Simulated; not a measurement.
**Trial structures of Bi₄O: starts and ends**

These are results of DFT PBE, scalar-relativistic, plane waves, PAW, not measurements. Settings: cutoff 420 eV, Γ-centred meshes spaced at most about 0.3 Å⁻¹, and about 0.25 Å⁻¹ or finer for metals (2π included), Gaussian smearing. No spin polarisation in the final relaxations.

Each guess was relaxed in cell and atoms at zero pressure, within the symmetry of its start. These are static total energies at zero pressure. Coordination counts Bi atoms around O (those within 1.25 times the shortest such distance or 1.15 times the sum of covalent radii, 1.27 where that leaves under three; the shortest distance is added where it exceeds 1.18 times the sum of covalent radii).

```
guess    made from  start group  V start (Å³/atom)  end group  V end (Å³/atom)  coordination at the end  gap on mesh (eV)  E over the lowest end (meV/atom)
    1  random cell         R-3m               27.1          ?                ?                        ?                 ?                                 ?
    2   CrGa4 type        Im-3m               27.2      Im-3m             27.8           O 8 from 2.8 Å                 0                               132
    3  random cell       I4/mmm               28.5     I4/mmm             30.8                      O 4                 0                                30
    4    Co4N type        Pm-3m               26.1      Pm-3m             26.2           O 6 from 2.5 Å                 0                                 0
    5    SiF4 type        I-43m               34.3      I-43m             28.8                      O 4                 0                                46
```

Guess 1 as it starts:

```cif
data_structure
_symmetry_space_group_name_H-M 'P 1'
_symmetry_Int_Tables_number 1
_cell_length_a 5.6013
_cell_length_b 5.6013
_cell_length_c 5.6013
_cell_angle_alpha 64.051
_cell_angle_beta 64.051
_cell_angle_gamma 64.051
_cell_volume 135.35
loop_
_atom_site_label
_atom_site_type_symbol
_atom_site_fract_x
_atom_site_fract_y
_atom_site_fract_z
_atom_site_occupancy
Bi1 Bi 0.50000 0.50000 0.00000 1
Bi2 Bi 0.00000 0.50000 0.50000 1
Bi3 Bi 0.50000 0.00000 0.50000 1
Bi4 Bi 0.00000 0.00000 0.00000 1
O1 O 0.50000 0.50000 0.50000 1
```

Problem. Fill in the missing row: what does this guess relax into, and where does it rank?

Solution. It ends in space group R-3m (No. 166), with a = 7.098 Å, c = 9.037 Å, 26.3 Å³/atom and no gap; its coordination is O 6 from 2.5 Å. It lies 12 meV/atom over the lowest end, above guess 4 and below guess 3. Counting Bi atoms around O, this end and the lowest (guess 4) both have O 6 from 2.5 Å.

```cif
data_structure
_symmetry_space_group_name_H-M 'R-3m:H'
_symmetry_Int_Tables_number 166
_cell_length_a 7.0980
_cell_length_b 7.0980
_cell_length_c 9.0368
_cell_angle_alpha 90.000
_cell_angle_beta 90.000
_cell_angle_gamma 120.000
_cell_volume 394.29
loop_
_atom_site_label
_atom_site_type_symbol
_atom_site_symmetry_multiplicity
_atom_site_Wyckoff_symbol
_atom_site_fract_x
_atom_site_fract_y
_atom_site_fract_z
_atom_site_occupancy
Bi1 Bi 9 e 0.16667 0.33333 0.33333 1
Bi2 Bi 3 a 0.00000 0.00000 0.00000 1
O1 O 3 b 0.33333 0.66667 0.16667 1
```

The zero of energy is the elements' standard structures at the same level (O₂ as a molecule); no fitted shifts are applied.

Problem. Is the lowest end bound against the elements?

Solution. Yes: its formation energy is −0.10 eV/atom. Whether it is stable depends on the other phases of the system, which aren't compared here.

For metals, differences of a few meV/atom aren't resolved. These runs have no spin–orbit coupling, which can matter for Bi. Cells relaxed within their symmetry can be saddle points. A lower structure may well exist outside this small set. Some types were kept out of the candidates beforehand, so the set may lack a known form.

Timing: 5 of the runs behind this (PBE cell relaxation; inputs of 5 atoms) needed 84 s to 5.7 min of wall time each (median 95 s), on one thread of Intel Xeon at 2.5 GHz (Skylake/Cascade Lake). Launch command: `dft run input.yaml --threads 1 --pin off --max-ram 2560MiB --backend cpu --events-out ev --progress --plain --runs-dir out`. The hosts were shared, so the times are rough. The program was a development build.
